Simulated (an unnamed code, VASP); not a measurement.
**PbS2 in VASP and in the unnamed code**

```
CELL_PARAMETERS angstrom
1.91562 1.10599 5.40567
-1.91562 1.10599 5.40567
0.00000 -2.21197 5.40567
ATOMIC_POSITIONS crystal
Pb 0.99876 0.99876 0.99876
S 0.43780 0.43780 0.43780
S 0.23010 0.23010 0.23010
```

Alike in both runs: task single point; functional PBE; k mesh 6 × 6 × 6; occupations fermi-dirac, width 0.02 eV; collinear spin.

```csv
,VASP,unnamed code
version,VASP 6.6.1,unnamed code
potentials or method,"VASP PAW PBE potentials, release 64 (Pb_d, S)",plane waves
plane-wave cutoff (eV),520,420
valence electrons in the cell,26,26
```

The unnamed code gave:

- gap on the k mesh at the Fermi level (eV): none
- pressure (GPa): 2.4
- largest component of the traceless stress (GPa): 0.17
- rms of the force components (eV/Å): 0.084
- net moment per atom (μB): 0.00

Q: Which values does VASP return?

A: gap on the k mesh at the Fermi level (eV): none; pressure (GPa): 2.4; largest component of the traceless stress (GPa): 0.17; rms of the force components (eV/Å): 0.083; net moment per atom (μB): 0.00.

Atom by atom the forces differ by 0.000 eV/Å (rms over components). A gap of «none» marks a metal or a gap that the smearing closes. The unnamed code warned: «moment_headroom_below_auto».

The runs have no spin-orbit coupling, so splittings on Pb are missing.

Run times:

|  | VASP | unnamed code |
| --- | --- | --- |
| wall time | not given | 6.8 s |
| run on | 1 core | 4 threads |
| processor | AMD EPYC 9R45 (Zen 5) | not recorded |
| launch command | `mpirun -np 1 vasp_std > vasp.out` | `dft run input.yaml --threads 4 --pin off --max-ram 3686MiB --backend cpu --events-out ev --progress --plain --runs-dir out` |

Each run was timed once on a host shared with other jobs, which can slow it. A time includes anything else that the run computed. The unnamed code was a development build. These times show the scale of the cost.
